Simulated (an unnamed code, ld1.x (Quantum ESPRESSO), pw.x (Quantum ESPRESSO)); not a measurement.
## From atom to crystal: TM potential for caesium (Cs)

* Element: caesium (Cs)
* Generator: ld1.x (Quantum ESPRESSO) 7.5
* Type: norm-conserving Troullier–Martins (Kleinman–Bylander form)
* Functional: PBE
* Relativity: scalar-relativistic
* Frozen core: [Xe]
* Valence charge: 1
* Reference configuration: 5d0 6s1 6p0
* Partial waves: 6s (bound): rc 3.55 bohr; 6p (bound, empty): rc 3.50 bohr; 5d (bound, empty): rc 3.35 bohr
* Local potential: all-electron potential smoothed inside 2.55 bohr (lloc = -1)
* Core correction: none

Crystal test: bcc Cs in pw.x 7.5, no spin, 8³ k-points, Fermi–Dirac smearing 0.01 Ry, cutoffs 35/140 Ry. The reference is all-electron LAPW (unnamed code) with the same functional, mesh and smearing; V0 and B0 come from Birch–Murnaghan fits to the pressures at five volumes. Errors are pseudo minus all-electron; Δ is the rms difference of the E(V) curves that follow from these fits, minima aligned, over ±6 % about the mean V0. Mesh and smearing are coarse, so the numbers serve the comparison and aren't converged zero-temperature values; the lattice is a test structure that the element need not adopt.

| V (Å³/atom) | P all-electron (GPa) | P pseudo (GPa) |
| --- | --- | --- |
| 111.296 | 0.10 | -0.01 |
| 114.225 | 0.05 | -0.01 |
| 117.154 | -0.00 | -0.01 |
| 120.083 | -0.05 | -0.01 |
| 123.012 | -0.09 | -0.01 |

All-electron: a0 = 6.162 Å (V0 = 117.01 Å³/atom), B0 = 1.9 GPa.

Pseudopotential: mean pressure error (GPa): -0.01. The pressure does not cross zero within the volumes sampled, so no fit is given. The pseudo pressure rises with volume over the whole range, a mechanical instability. Note: ghost states, extra bound levels that the all-electron valence spectrum of the same l lacks: s at -30.0 eV, p at -5.6 eV. A true bound ghost makes a file unfit for plane-wave use.

**Question.** At the middle volume, how do free energy and pressure move when the wave cutoff is lowered (ecutrho kept at four times it)?

**Answer.**

| cutoff (Ry) | shift of F (meV/atom) | shift of P (GPa) |
| --- | --- | --- |
| 16 | +52.7 | -0.32 |
| 21 | +3.1 | -0.03 |
| 28 | +0.8 | -0.00 |

The run at the middle volume (29 k-points, 10 iterations) took about 15 s on one core of a shared host (Neoverse-V2, 96 threads, 742 GiB, load 70).
